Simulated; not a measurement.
Level of theory: DFT PBE, scalar-relativistic, plane waves, PAW. Settings: cutoff 420 eV, Γ-centred meshes spaced at most about 0.3 Å⁻¹, and about 0.25 Å⁻¹ or finer for metals (2π included), Gaussian smearing. No spin polarisation.

Each guess is relaxed in cell and atoms at zero pressure, on a coarse mesh first where it starts far from rest and then on a converged one. The steps can't lower the symmetry of the start, but it can rise. Energies are static (0 K, no zero-point motion).

Two unrelaxed guesses for InSbTe₃:

A.

```
In Sb Te
1.0
     5.18734    0.00000    0.00000
     0.00000    5.18734    0.00000
     0.00000    0.00000    5.18734
In Sb Te
1 1 3
Direct
  0.50000 0.50000 0.50000
  0.00000 0.00000 0.00000
  0.50000 0.00000 0.00000
  0.00000 0.50000 0.00000
  0.00000 0.00000 0.50000
```

B.

```
In Sb Te
1.0
     5.53653    0.00000    0.00000
     0.00000    5.53653    0.00000
     0.00000    0.00000    5.53653
In Sb Te
1 1 3
Direct
  0.50000 0.50000 0.50000
  0.00000 0.00000 0.00000
  0.00000 0.50000 0.50000
  0.50000 0.50000 0.00000
  0.50000 0.00000 0.50000
```

Task: Where do they end, and which end is lower?

Result: A ends lower, by 258 meV/atom. A: Pm-3m at 27.9 Å³/atom → Pm-3m (cubic perovskite type) at 39.3 Å³/atom; B: Pm-3m at 33.9 Å³/atom → Pm-3m (cubic perovskite type) at 35.5 Å³/atom. Counting Te atoms around In and Sb (those within 1.25 times the shortest such distance or 1.15 times the sum of covalent radii, 1.27 where that leaves under three; the shortest distance is added where it exceeds 1.18 times the sum of covalent radii), the end of A has In 12 from 4.1 Å, Sb 6 and the end of B has In 6, Sb 12 from 4.0 Å. End of A. Conventional cell: a = 5.815 Å. In has 12 Te at 4.11 Å (long against the sum of covalent radii); Sb is surrounded by 6 Te at 2.91 Å; Te is surrounded by 2 Sb at 2.91 Å, 4 In at 4.11 Å and 8 Te at 4.11 Å. End of B. Conventional cell: a = 5.621 Å. In has 6 Te at 2.81 Å; Sb is surrounded by 12 Te at 3.97 Å (long against the sum of covalent radii); around Te lie 2 In at 2.81 Å, 4 Sb at 3.97 Å and 8 Te at 3.97 Å.

Ends held by symmetry can be saddle points. Neither end is the lowest form computed: that has space group P3m1 (No. 156) and lies 0.47 eV/atom below the better end. Even the lowest of the cells shown lies +0.28 eV/atom against the elements. These runs have no spin–orbit coupling, which can matter for Sb and Te. Some types were kept out of the candidates beforehand, so the set may lack a known form.
